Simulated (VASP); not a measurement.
The system is SrFeO3.

```
Fe O Sr
1.0
     3.90957    0.00000    0.00000
     0.00000    3.90957    0.00000
     0.00000    0.00000    3.90957
Fe O Sr
1 3 1
Cartesian
  0.0000 0.0000 0.0000
  1.9548 0.0000 0.0000
  0.0000 1.9548 0.0000
  0.0000 0.0000 1.9548
  1.9548 1.9548 1.9548
```

The cell was built by a generator and needn't be a form met in nature.

```yaml
Program: VASP 6.6.1
Task: relaxation of cell and atoms
Functional: PBEsol
Potentials_or_basis: VASP PAW PBE potentials, release 64 (Fe, O, Sr_sv)
Cutoff: 600 eV
k_mesh: 6 × 6 × 6
Occupations: fermi-dirac, width 0.0196 eV
Spin: collinear spin, typed start
Starting_moments: "[2.8, 0.0, 0.0, 0.0, 0.0] μB"
```

At the start: pressure -11.6 GPa; volume 11.95 Å³/atom.

Task: Where does the relaxation end?

Result: Over 3 steps the energy falls by 47.0 meV/atom and the volume is 10.80 Å³/atom (-9.6 %); space group Pm-3m (No. 221, to 0.05 Å); moment 3.04 μB per cell.

Step by step:
```
step  energy change (eV)  largest force (eV/Å)  pressure (GPa)  volume (Å³)
   1              0.0000                0.0000          -11.56        59.76
   2             -0.2152                0.0000            4.62        52.61
   3             -0.2348                0.0000            0.04        54.02
```

Final structure:
```
Fe O Sr
1.0
     3.78033    0.00000    0.00000
     0.00000    3.78033    0.00000
     0.00000    0.00000    3.78033
Fe O Sr
1 3 1
Cartesian
  0.0000 0.0000 0.0000
  1.8902 0.0000 0.0000
  0.0000 1.8902 0.0000
  0.0000 0.0000 1.8902
  1.8902 1.8902 1.8902
```

Caveat: the PAW data sets were made with another functional, which shifts forces and pressure a little; a cell with one magnetic atom can't hold antiferromagnetic order, which such compounds often take.

Cost: the PBEsol cell relaxation behind this (5 atoms in its input) took 4.6 min (wall time) on one MPI rank of AMD EPYC 7R43 (Zen 3). The command was `mpirun -np 1 vasp_std > vasp.out`. The host was shared with other jobs, which can slow a run.
